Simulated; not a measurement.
# KSbO₃, settings compared

Launch command:

```bash
dft run input.yaml --threads 1 --pin off --max-ram 2560MiB --backend cpu --events-out ev --progress --plain --runs-dir out
```

input.yaml:

```yaml
crystal:
  lattice:
    - [2.867181, 4.966102, 0.0]
    - [-2.867181, 4.966102, 0.0]
    - [0.0, -3.310731, 5.744822]
  atoms:
    - { symbol: K, position: [0.6391, 0.6391, 0.9173] }
    - { symbol: K, position: [0.3609, 0.3609, 0.0827] }
    - { symbol: Sb, position: [0.83904, 0.83904, 0.51712] }
    - { symbol: Sb, position: [0.16096, 0.16096, 0.48288] }
    - { symbol: O, position: [0.8099, 0.0413, 0.2914] }
    - { symbol: O, position: [0.4402, 0.8099, 0.2914] }
    - { symbol: O, position: [0.0413, 0.4402, 0.2914] }
    - { symbol: O, position: [0.1901, 0.9587, 0.7086] }
    - { symbol: O, position: [0.5598, 0.1901, 0.7086] }
    - { symbol: O, position: [0.9587, 0.5598, 0.7086] }
  symmetry: { tolerance: 0.0003 }
kpoints:
  mp_grid: { grid: [4, 4, 4], shift: [0, 0, 0] }
magnetization:
  spin_polarized: false
scf:
  occupations: { method: fermi_dirac }
hamiltonian:
  pseudopotentials: { kind: paw }
  xc: pbe
basis:
  ecutwfc: 420
output:
  forces: true
  stress: true
  eigenvalues: true
```

Origin of the cell: a known structure type with other elements, at an estimated volume, so it need not be a known compound.

The smearing width isn't typed, so it takes its default of 0.1 eV.

Output of this run (shortened):

```
Warning: crystal.lattice misses the space group found at crystal.symmetry.tolerance 3.0e-4 in a digit that the deck types, which is why this is a warning: making the lattice exact moves one o […]
Pseudopotentials: kind: paw
Pseudopotential: K, paw, valence charge 9, recommended cutoff 420 eV (normal), K.paw
Pseudopotential: Sb, paw, valence charge 15, recommended cutoff 420 eV (normal), Sb.paw
Pseudopotential: O, paw, valence charge 6, recommended cutoff 420 eV (normal), O.paw
Functional definition: PBE
  exchange = pbe_x(kappa = kappa, mu = beta*pi^2/3)
  correlation = pbe_c(beta = beta)
Crystal: 10 atoms, lattice volume = 163.598 Å³
Basis set: ecut = 420 eV, 3187 PW (Γ), exchange–correlation on 80×80×90 points (8 copies of the dense FFT grid, shifted against one another)
Bands: 52, of which v1, the nominal top of the filled ones, is band 42 counted from 1 (41 counted from 0)
Symmetry: 6 space group operations
[… 8 lines left out …]
Initial density: superposition of atomic densities (neutral atoms: chi_scale 0, normalization atom), corrected by the library's trained network
Functional: x = pbe(κ = 0.804, μ = 0.219515), c = pbe(β = 0.066725)
SCF iter   1: F=—  HF=-19448.888760 eV  Δρ=1.41e-3  dr2=3.91e-3  defer=25
SCF iter   2: F=—  HF=-19448.888523 eV  Δρ=7.31e-4  dr2=1.08e-3  defer=31
SCF iter   3: F=—  HF=-19448.888925 eV  Δρ=3.07e-4  dr2=1.86e-4  defer=21
SCF iter   4: F=—  HF=-19448.888925 eV  Δρ=1.37e-4  dr2=2.40e-5  defer=21
SCF iter   5: F=—  HF=-19448.889012 eV  Δρ=4.95e-5  dr2=4.58e-6  defer=21
SCF iter   6: F=—  HF=-19448.889014 eV  Δρ=1.24e-5  dr2=2.17e-7  defer=21
SCF iter   7: F=-19448.889014 eV  HF=-19448.889014 eV  Δρ=2.33e-6  dr2=1.04e-8
SCF 1 converged in 7 iterations: F = -19448.889014 eV  dr2 = 1.04e-8
SCF converged after 7 iterations
Free energy (F): -19448.889014 eV
Harris-Foulkes:  -19448.889014 eV  (|F-HF|=1.22e-8)
Internal energy: -19448.888912 eV  (E = F + TS)
E sigma→0 (E₀):  -19448.888963 eV
Entropy (-TS):   -0.000102 eV (-0.010 meV/atom)
Fermi energy:    5.766048 eV
--- Per-component energies (eV) ---
  E_band       = -662.123946
  E_kinetic    = 1961.985550
  E_local      = -7200.933785  (includes V_loc(G=0)·N_el)
  E_nonlocal   = 1048.146208
  E_hartree    = 2944.993439
  E_xc         = -987.177776
  E_vxc        = -1083.895278  (∫ρ·V_xc dr)
  E_paw        = -11671.618451  (= ΣΔE_a)
  E_vpaw       = -1277.430860  (= ΣTr[D̂ρ^β])
  E_aug_tail   = 0.014193  (compensation charges beyond the density's cutoff)
  E_ewald      = -5544.298289
  E_smearing   = -0.000102  (= −TS)
  Σ components = -19448.889014   (vs F -19448.889014, Δ=0.00e0)
--- Forces (eV/Å), atoms counted from 1 ---
  atom   1  K      0.000000     0.000000     0.119743
  atom   2  K     -0.000000    -0.000000    -0.119743
  atom   3  Sb     0.000000    -0.000000    -0.083425
[… 2 lines left out …]
  atom   6  O     -0.809262     0.893287     1.613868
  atom   7  O     -0.368977    -1.147484     1.613869
  atom   8  O     -1.178240    -0.254199    -1.613868
  atom   9  O      0.809262    -0.893287    -1.613868
  atom  10  O      0.368977     1.147484    -1.613869
  max |Σ_I F_I| component: 4.44e-16 eV/Å
--- Stress (GPa, compression-positive) ---
      -10.270735       0.000000      -0.000000
       -0.000000     -10.270735       0.000002
        0.000000       0.000002      -4.689857
  P = ⅓ Tr σ = -8.4104 GPa (-84.104 kbar)
```

The same input was run again with these changes:

1. `crystal.symmetry` { tolerance: 0.0003 } → { detect: false }
2. `scf.n_extra_bands` default → 4
3. `hamiltonian.xc` pbe → r2scan; `magnetization` { spin_polarized: false } → { spin_polarized: true } (starts: small); typed moments: K1 0.2, K2 0.2, Sb3 0.2, Sb4 0.2, O5 0.2, O6 0.2, O7 0.2, O8 0.2, O9 0.2, O10 0.2
4. `scf.convergence.dr2_threshold` default → 1.0e-14; `scf.max_iter` default → 75

```tsv
run	end	SCF iterations	P (GPa)	max force component (eV/Å)	moment (μB)	ΔE(σ→0) (meV/atom)
base	converged	7	-8.41	1.614	–	0
1	converged	8	-8.41	1.614	–	0.00
2	converged	7	-8.41	1.614	–	0.00
3	converged	17	-13.25	2.056	0.00	–
4	converged	12	-8.41	1.614	–	0.00
```

Energies are compared only where functional, datasets, charge and starting cell are the same.

Caveats of the base run: no spin-orbit coupling, though heavy elements are present.

Run 3: a starting moment was lost; the cutoff lies below the datasets' advice.

The base run took 5.4 s of wall time on 1 CPU thread(s) of a shared host, from the program's own first density.
